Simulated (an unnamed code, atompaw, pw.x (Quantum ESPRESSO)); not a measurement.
**Equation-of-state test of one PAW (atompaw) potential (bromine)**

atompaw 4.2.0.5 input, output lines left out:

```
Br 35
LDA-PW scalarrelativistic loggrid 1500 logderivrange -3 5 201
4 4 3 0 0 0
4 1 5
0 0 0
c
c
c
v
c
c
v
c
2
1.95 1.70 1.65 1.10
y
-0.7
n
y
0.55
n
y
-0.1
y
0.5
n
custom polynom2 7 10 vanderbiltortho sinc
3 0 ultrasoft
1.95
1.95
1.95
1.95
1.95
1.95
```

Atomic tests: cutoffs needed: 12 Ry and 15 Ry (the cutoffs (Ry, on a coarse ladder) from which the occupation-weighted sum of valence levels, in a spherical-Bessel basis at the reference potential, stays within 10 and 1 mRy of its value at 400 Ry); ghost test: no extra level below or beside the all-electron valence levels (s, p, d, f tested) (spherical-Bessel basis up to 400 Ry, 20 bohr box); lowest eigenvalue of the overlap operator: 0.06 (s channel).

Crystal test: sc Br in pw.x 7.5, no spin, 11³ k-points, Fermi–Dirac smearing 0.01 Ry, cutoffs 40/400 Ry. The reference is all-electron LAPW (unnamed code) with the same functional, mesh and smearing; V0 and B0 come from Birch–Murnaghan fits to the pressures at five volumes. Errors are pseudo minus all-electron; Δ is the rms difference of the E(V) curves that follow from these fits, minima aligned, over ±6 % about the mean V0. Mesh and smearing are coarse, so the numbers serve the comparison and aren't converged zero-temperature values; the lattice is a test structure that the element need not adopt.

All-electron: a0 = 2.990 Å (V0 = 26.72 Å³/atom), B0 = 43.7 GPa.

How far does the potential miss the all-electron equation of state?

mean pressure error (GPa): -0.02; a0 (Å): 2.989; a0 error (%): -0.01; B0 error (%): +0.2; Δ (meV/atom): 0.1.

| V (Å³/atom) | P all-electron (GPa) | P pseudo (GPa) |
| --- | --- | --- |
| 25.391 | 2.55 | 2.54 |
| 26.059 | 1.17 | 1.15 |
| 26.727 | -0.01 | -0.03 |
| 27.395 | -1.02 | -1.04 |
| 28.063 | -1.88 | -1.89 |

At the middle volume, how do free energy and pressure move when the wave cutoff is lowered (ecutrho held at 400 Ry)?

```csv
cutoff (Ry),shift of F (meV/atom),shift of P (GPa)
18,+2.6,-0.09
24,+0.6,-0.00
32,+0.1,+0.00
```

Input at the middle volume:

```
&control
  calculation='scf', prefix='x', pseudo_dir='./', outdir='./tmp', tstress=.true., disk_io='none'
/
&system
  ibrav=0, nat=1, ntyp=1, ecutwfc=40, ecutrho=400, nbnd=11,
  occupations='smearing', smearing='fd', degauss=0.01
/
&electrons
  conv_thr=1e-09, mixing_beta=0.4, electron_maxstep=70
/
ATOMIC_SPECIES
Br 1.0 Br.UPF
CELL_PARAMETERS angstrom
  2.98985462 0.00000000 0.00000000
  0.00000000 2.98985462 0.00000000
  0.00000000 0.00000000 2.98985462
ATOMIC_POSITIONS crystal
Br 0.0000 0.0000 0.0000
K_POINTS automatic
11 11 11 0 0 0
```

```bash
pw.x < Br.scf.in > Br.scf.out
```

Lines of the output:

```
Message from routine setup:
     using ibrav=0 with symmetry is DISCOURAGED, use correct ibrav instead
     lattice parameter (alat)  =       5.6500  a.u.
     unit-cell volume          =     180.3627 (a.u.)^3
     number of electrons       =         7.00
     number of Kohn-Sham states=           11
     kinetic-energy cutoff     =      40.0000  Ry
     charge density cutoff     =     400.0000  Ry
     scf convergence threshold =      1.0E-09
     Exchange-correlation= SLA PW NOGX NOGC
     number of k points=    56  Fermi-Dirac smearing, width (Ry)=  0.0100
     negative rho (up, down):  1.886E-03 0.000E+00
     iteration #  1     ecut=    40.00 Ry     beta= 0.40
     negative rho (up, down):  1.811E-03 0.000E+00
     total energy              =    -197.66126707 Ry
     estimated scf accuracy    <       0.00035916 Ry
     iteration #  2     ecut=    40.00 Ry     beta= 0.40
     negative rho (up, down):  1.714E-03 0.000E+00
     total energy              =    -197.66123037 Ry
     estimated scf accuracy    <       0.00010477 Ry
     iteration #  3     ecut=    40.00 Ry     beta= 0.40
     negative rho (up, down):  1.591E-03 0.000E+00
     total energy              =    -197.66124705 Ry
     estimated scf accuracy    <       0.00000543 Ry
     iteration #  4     ecut=    40.00 Ry     beta= 0.40
     negative rho (up, down):  1.282E-03 0.000E+00
     total energy              =    -197.66125061 Ry
     estimated scf accuracy    <       0.00000248 Ry
     iteration #  5     ecut=    40.00 Ry     beta= 0.40
     negative rho (up, down):  1.387E-03 0.000E+00
     total energy              =    -197.66125047 Ry
     estimated scf accuracy    <       0.00000089 Ry
     iteration #  6     ecut=    40.00 Ry     beta= 0.40
     negative rho (up, down):  1.385E-03 0.000E+00
     the Fermi energy is     4.3820 ev
!    total energy              =    -197.66125053 Ry
     estimated scf accuracy    <          3.2E-10 Ry
     smearing contrib. (-TS)   =      -0.00492603 Ry
     convergence has been achieved in   6 iterations
     negative rho (up, down):  1.385E-03 0.000E+00
          total   stress  (Ry/bohr**3)                   (kbar)     P=       -0.27
     Message from routine punch:
     Nothing written, as per user request (disk_io='none')
```

The run at the middle volume (56 k-points, 6 iterations) took about 9 s on one core of a shared host (Intel(R) Xeon(R) Platinum 8375C CPU @ 2.90GHz, 128 threads, 992 GiB, load 71).
